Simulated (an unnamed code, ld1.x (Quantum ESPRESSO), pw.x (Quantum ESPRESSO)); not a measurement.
**pw.x on fcc V: one setting changed**

Potential: norm-conserving Troullier–Martins (Kleinman–Bylander form), ld1.x (Quantum ESPRESSO) 7.5, PBEsol; core [Ar], reference 3d3 4s2 4p0; waves: 4s (bound): rc 3.08 bohr; 4p (bound, empty): rc 3.70 bohr; 3d (bound): rc 1.98 bohr; local part: all-electron potential smoothed inside 2.04 bohr (lloc = -2); core correction: none.

The reference run (k-mesh 15³, cutoffs 85/340 Ry, Fermi–Dirac 0.01 Ry, mixing_beta 0.4, conv_thr 1e-9, no spin) gives 1.73 GPa at 13.441 Å³/atom, where all-electron LAPW gives -0.24 GPa. This run, with its own iteration cap, changes conv_thr to 1.0, a wrong or extreme entry chosen on purpose.

```
&control
  calculation='scf', prefix='x', pseudo_dir='./', outdir='./tmp', tstress=.true., disk_io='none'
/
&system
  ibrav=0, nat=1, ntyp=1, ecutwfc=85, ecutrho=340, nbnd=9,
  occupations='smearing', smearing='fd', degauss=0.01
/
&electrons
  conv_thr=1, mixing_beta=0.4, electron_maxstep=70
/
ATOMIC_SPECIES
V 1.0 V.UPF
CELL_PARAMETERS angstrom
  0.00000000 1.88712439 1.88712439
  1.88712439 0.00000000 1.88712439
  1.88712439 1.88712439 0.00000000
ATOMIC_POSITIONS crystal
V 0.0000 0.0000 0.0000
K_POINTS automatic
15 15 15 0 0 0
```

```bash
pw.x < V.scf.in > V.scf.out
```

**Question.** How does the run end?

**Answer.** It converges in 1 iterations; the free energy moves by +264.8 meV/atom and the pressure by -26.07 GPa. The result is not a property of the crystal.

```
Message from routine setup:
     using ibrav=0 with symmetry is DISCOURAGED, use correct ibrav instead
     lattice parameter (alat)  =       5.0433  a.u.
     unit-cell volume          =      90.7044 (a.u.)^3
     number of electrons       =         5.00
     number of Kohn-Sham states=            9
     kinetic-energy cutoff     =      85.0000  Ry
     charge density cutoff     =     340.0000  Ry
     scf convergence threshold =      1.0E+00
     Exchange-correlation= PBESOL
     number of k points=   120  Fermi-Dirac smearing, width (Ry)=  0.0100
     iteration #  1     ecut=    85.00 Ry     beta= 0.40
     the Fermi energy is    11.6313 ev
!    total energy              =     -12.27878214 Ry
     estimated scf accuracy    <       0.05743723 Ry
     smearing contrib. (-TS)   =      -0.00665045 Ry
     The total energy is F=E-TS. E is the sum of the following terms:
     one-electron contribution =       6.85232882 Ry
     hartree contribution      =       0.49483173 Ry
     xc contribution           =      -3.54851454 Ry
     ewald contribution        =     -16.07077770 Ry
     convergence has been achieved in   1 iterations
          total   stress  (Ry/bohr**3)                   (kbar)     P=     -243.47
     Message from routine punch:
     Nothing written, as per user request (disk_io='none')
```

The run took about 3.6 s on one core of a shared host (Neoverse-V1, 32 threads, 247 GiB, load 14).
